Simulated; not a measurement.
## Ca started on a Ga site and Ca started on a Ga site, 10.59 Å apart on the ideal sites in zincblende GaSb, 64 atoms, charge 0

These are results of DFT, PBEsol, PAW, plane waves, not measurements.

Command:

```sh
dft run in.yaml --threads 8 --pin off --max-ram 118750MiB --runs-dir r --events-out ev --progress --plain --backend cuda --devices 0,
```

The input less its lattice and atoms:

```yaml
crystal:
  symmetry: { detect: false }
kpoints:
  mp_grid: { grid: [1, 1, 1], shift: [0.25, 0.25, 0.25] }
hamiltonian:
  xc: pbesol
scf:
  occupations: { method: fermi_dirac, width: 0.01 }
relax:
  f_tol: 0.03
  max_steps: 80
  escape_saddle: false
  adjacent_minimum: "off"
output:
  forces: true
  eigenvalues: true
  populations: true
```

Start:

```xyz
64
Lattice="12.2268 0.0000 0.0000 0.0000 12.2268 0.0000 0.0000 0.0000 12.2268" Properties=species:S:1:pos:R:3 pbc="T T T"
Ca    0.0105   12.2241    0.0147
Ca    6.0752    6.1217    6.1266
Ga    0.0252   12.1942    6.1192
Ga    0.0084    6.1295    0.0072
Ga    0.0071    6.0792    6.1501
Ga    6.0983   12.2129    0.0183
Ga    6.1834    0.0090    6.1525
Ga    6.1118    6.1326   12.2141
Ga    3.0568    3.0611   12.2262
Ga    3.0360    3.0325    6.1349
Ga    3.0382    9.2071    0.0095
Ga    3.0477    9.1759    6.1333
Ga    9.1845    3.0679   12.2091
Ga    9.1364    3.0294    6.1119
Ga    9.2189    9.1870    0.0019
Ga    9.1898    9.1692    6.1189
Ga    3.0427    0.0061    3.0431
Ga    3.0534   12.2172    9.1865
Ga    3.0480    6.0868    3.0592
Ga    3.0323    6.0761    9.2006
Ga    9.1924    0.0059    3.0817
Ga    9.1531    0.0407    9.1610
Ga    9.1590    6.1065    3.0541
Ga    9.1515    6.1045    9.1683
Ga    0.0027    3.0696    3.0535
Ga   12.2202    3.0623    9.1621
Ga   12.2034    9.1571    3.0733
Ga    0.0130    9.1679    9.1534
Ga    6.1478    3.0285    3.0467
Ga    6.0758    3.0590    9.1672
Ga    6.1020    9.1631    3.0479
Ga    6.1192    9.1386    9.1734
Sb    1.5147    1.5359    1.5060
Sb    1.5252    1.5810    7.6315
Sb    1.5461    7.6473    1.5463
Sb    1.5299    7.6264    7.6460
Sb    7.6280    1.5084    1.5337
Sb    7.6344    1.5204    7.6467
Sb    7.6353    7.6385    1.5395
Sb    7.6742    7.6551    7.6341
Sb    4.5870    4.5561    1.4910
Sb    4.5787    4.5841    7.6228
Sb    4.5930   10.6943    1.5301
Sb    4.5671   10.6914    7.6560
Sb   10.6677    4.6164    1.5542
Sb   10.6802    4.5597    7.6119
Sb   10.6861   10.7344    1.5276
Sb   10.7023   10.6963    7.6283
Sb    4.5893    1.5370    4.5933
Sb    4.6069    1.5363   10.7023
Sb    4.5937    7.6251    4.5660
Sb    4.5809    7.6473   10.6990
Sb   10.6899    1.4772    4.5597
Sb   10.6959    1.5351   10.7253
Sb   10.7253    7.6658    4.5619
Sb   10.7251    7.6605   10.7062
Sb    1.5454    4.5772    4.5837
Sb    1.5466    4.6198   10.6925
Sb    1.5302   10.6949    4.5824
Sb    1.5064   10.6745   10.6959
Sb    7.6412    4.5688    4.6235
Sb    7.6462    4.5773   10.7116
Sb    7.6348   10.6823    4.5978
Sb    7.6117   10.6941   10.6902
```

Steps:

| step | energy less the first (eV) | largest force component (eV/Å) |
| --- | --- | --- |
| start | 0.000 | 1.745 |
| 1 | -2.468 | 0.483 |
| 2 | -2.977 | 0.165 |
| 3 | -3.044 | 0.086 |
| 4 | -3.138 | 0.115 |
| 5 | -3.228 | 0.165 |
| 6 | -3.312 | 0.153 |
| 7 | -3.361 | 0.109 |
| 8 | -3.377 | 0.030 |
| 9 | -3.390 | 0.067 |
| 10 | -3.413 | 0.109 |
| 11 | -3.432 | 0.157 |
| 12 | -3.456 | 0.094 |
| 13 | -3.464 | 0.102 |
| 14 | -3.481 | 0.028 |

A structure on the way, about -2.98 eV from the start:

```
Ca Ga Sb
1.0
    12.22679    0.00000    0.00000
     0.00000   12.22679    0.00000
     0.00000    0.00000   12.22679
Ca Ga Sb
2 30 32
Direct
  0.99358 0.99351 0.99173
  0.49246 0.49533 0.49278
  0.99955 0.99924 0.50250
  0.99926 0.50151 0.00016
  0.00173 0.49903 0.49942
  0.50181 0.99909 0.99945
  0.49919 0.00069 0.49984
  0.49949 0.49901 0.00270
  0.25320 0.25267 0.00409
  0.24653 0.24545 0.50266
  0.25689 0.74477 0.00115
  0.24531 0.75646 0.50112
  0.74525 0.25628 0.00115
  0.75628 0.24490 0.50007
  0.74679 0.74628 0.00281
  0.75357 0.75310 0.50387
  0.25294 0.00398 0.25392
  0.25649 0.99962 0.74607
  0.24602 0.50131 0.24630
  0.24522 0.49951 0.75720
  0.74523 0.99981 0.25647
  0.74589 0.00222 0.74690
  0.75569 0.49989 0.24638
  0.75281 0.50305 0.75338
  0.00325 0.25286 0.25289
  0.00030 0.25655 0.74516
  0.00016 0.74499 0.25688
  0.00187 0.74522 0.74610
  0.50227 0.24589 0.24666
  0.49989 0.24562 0.75649
  0.50047 0.75605 0.24540
  0.50385 0.75291 0.75362
  0.13259 0.13258 0.13299
  0.12210 0.12078 0.62719
  0.12124 0.62658 0.12157
  0.12672 0.62101 0.62111
  0.62653 0.12159 0.12128
  0.62118 0.12655 0.62126
  0.62186 0.62165 0.12638
  0.63331 0.63313 0.63326
  0.37700 0.37689 0.12728
  0.36029 0.36072 0.64229
  0.37322 0.88054 0.12239
  0.38012 0.87312 0.62261
  0.87942 0.37377 0.12244
  0.87322 0.38001 0.62196
  0.86138 0.86063 0.14265
  0.87689 0.87754 0.62733
  0.37792 0.12673 0.37738
  0.37344 0.12196 0.87969
  0.35835 0.64418 0.35870
  0.38021 0.62168 0.87363
  0.88029 0.12209 0.37362
  0.85940 0.14402 0.85951
  0.87326 0.62161 0.38005
  0.87685 0.62635 0.87729
  0.12653 0.37637 0.37728
  0.12154 0.37298 0.88041
  0.12187 0.87981 0.37365
  0.14328 0.85865 0.85975
  0.64196 0.36009 0.36080
  0.62174 0.37981 0.87361
  0.62227 0.87350 0.37990
  0.62756 0.87689 0.87753
```

End:

```
Ca Ga Sb
1.0
    12.22679    0.00000    0.00000
     0.00000   12.22679    0.00000
     0.00000    0.00000   12.22679
Ca Ga Sb
2 30 32
Direct
  0.00391 0.97170 0.91669
  0.45263 0.52723 0.44842
  0.99581 0.00290 0.50141
  0.99520 0.50110 0.99411
  0.00064 0.49667 0.49266
  0.50200 0.00528 0.99325
  0.50293 0.00131 0.49134
  0.49793 0.50009 0.00478
  0.24430 0.24421 0.01363
  0.25022 0.24518 0.51824
  0.25896 0.74205 0.03322
  0.24961 0.75232 0.51076
  0.73859 0.26226 0.01870
  0.75219 0.24844 0.50426
  0.75241 0.75192 0.01249
  0.75018 0.74692 0.51950
  0.24665 0.00502 0.24971
  0.26050 0.99834 0.75073
  0.24412 0.48745 0.25236
  0.25232 0.49380 0.75718
  0.75793 0.99619 0.24806
  0.74818 0.00720 0.75614
  0.75508 0.49707 0.25834
  0.74765 0.50258 0.74759
  0.00648 0.24066 0.24353
  0.99677 0.25647 0.75581
  0.99793 0.75417 0.25647
  0.00392 0.74054 0.74865
  0.50545 0.25025 0.25977
  0.50039 0.25105 0.75054
  0.51270 0.75388 0.25372
  0.50971 0.74941 0.75233
  0.11196 0.10485 0.11149
  0.11820 0.11878 0.63672
  0.11413 0.61579 0.13193
  0.12738 0.61297 0.62362
  0.62196 0.12121 0.13145
  0.62261 0.12362 0.62365
  0.62791 0.61909 0.12956
  0.61477 0.61471 0.62050
  0.37792 0.37095 0.12887
  0.37867 0.37816 0.62840
  0.38778 0.88562 0.13047
  0.38700 0.87611 0.62278
  0.88109 0.37842 0.13001
  0.87648 0.37867 0.62343
  0.88780 0.88025 0.12028
  0.87926 0.88000 0.63446
  0.37079 0.12829 0.37841
  0.37366 0.13164 0.87754
  0.31727 0.68182 0.31730
  0.37524 0.62885 0.87720
  0.87526 0.12749 0.37412
  0.85322 0.15227 0.87643
  0.87333 0.63069 0.38172
  0.86961 0.62772 0.87505
  0.12591 0.36169 0.38027
  0.12681 0.37335 0.88306
  0.12482 0.87958 0.38165
  0.18074 0.82116 0.84829
  0.63111 0.37500 0.38214
  0.62331 0.37874 0.87605
  0.63793 0.87416 0.38085
  0.62957 0.87527 0.87993
```

The calculation finished and met its thresholds.

Time: 34 s of wall time on one NVIDIA GB300 with 8 processor threads, on a host shared with other runs; peak host memory 2.4 GiB.

Question: How much energy did the relaxation gain, and which atom moved most?

Answer: 3.48 eV in 14 steps, from a start with small random displacements; atom 51 (Sb) moved 1.22 Å, the median atom 0.12 Å (drift of the whole cell removed).

The run had no spin, and a state with a moment may lie lower. The one k point has no symmetry partners, which can distort the end along one axis.
